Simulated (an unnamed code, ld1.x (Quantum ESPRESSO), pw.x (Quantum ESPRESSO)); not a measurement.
# Equation-of-state test of one TM potential (V (Z = 23))

* Element: vanadium (V)
* Generator: ld1.x (Quantum ESPRESSO) 7.5
* Type: norm-conserving Troullier–Martins (Kleinman–Bylander form)
* Functional: PBE
* Relativity: scalar-relativistic
* Frozen core: [Ar]
* Valence charge: 5
* Reference configuration: 3d3 4s2 4p0
* Partial waves: 4s (bound): rc 1.95 bohr; 4p (bound, empty): rc 2.85 bohr; 3d (bound): rc 1.30 bohr
* Local potential: all-electron potential smoothed inside 1.95 bohr (lloc = -2)
* Core correction: a·sin(br)/r model core inside 1.20 bohr

Crystal test: bcc V in pw.x 7.5, no spin, 15³ k-points, Fermi–Dirac smearing 0.01 Ry, cutoffs 170/680 Ry. The reference is all-electron LAPW (unnamed code) with the same functional, mesh and smearing; V0 and B0 come from Birch–Murnaghan fits to the pressures at five volumes. Errors are pseudo minus all-electron; Δ is the rms difference of the E(V) curves that follow from these fits, minima aligned, over ±6 % about the mean V0. Mesh and smearing are coarse, so the numbers serve the comparison and aren't converged zero-temperature values; the lattice is a test structure that the element need not adopt.

| V (Å³/atom) | P all-electron (GPa) | P pseudo (GPa) |
| --- | --- | --- |
| 12.758 | 11.27 | 7.92 |
| 13.093 | 5.78 | 2.71 |
| 13.429 | 0.92 | -1.91 |
| 13.765 | -3.39 | -5.99 |
| 14.100 | -7.21 | -9.59 |

All-electron: a0 = 3.000 Å (V0 = 13.50 Å³/atom), B0 = 179.4 GPa.

Pseudopotential: mean pressure error (GPa): -2.84; a0 (Å): 2.984; a0 error (%): -0.53; B0 error (%): +0.7; Δ (meV/atom): 8.4. The largest radius (2.85 bohr) exceeds half the bond length (2.45 bohr), so the spheres overlap, which is one possible source of error among others. This is a poor potential for the solid. Atomic configuration tests: 1 of 7 tests not solved or not reliable.

Task: At the middle volume, how do free energy and pressure move when the wave cutoff is lowered (ecutrho kept at four times it)?

Result:

```json
{"cutoff (Ry)": "76", "shift of F (meV/atom)": "+2054.9", "shift of P (GPa)": "-106.17"}
{"cutoff (Ry)": "102", "shift of F (meV/atom)": "+142.6", "shift of P (GPa)": "-14.11"}
{"cutoff (Ry)": "136", "shift of F (meV/atom)": "+1.8", "shift of P (GPa)": "+0.07"}
```

The run at the middle volume (120 k-points, 7 iterations) took about 56 s on one core of a shared host (Intel(R) Xeon(R) Platinum 8259CL CPU @ 2.50GHz, 96 threads, 755 GiB, load 36).
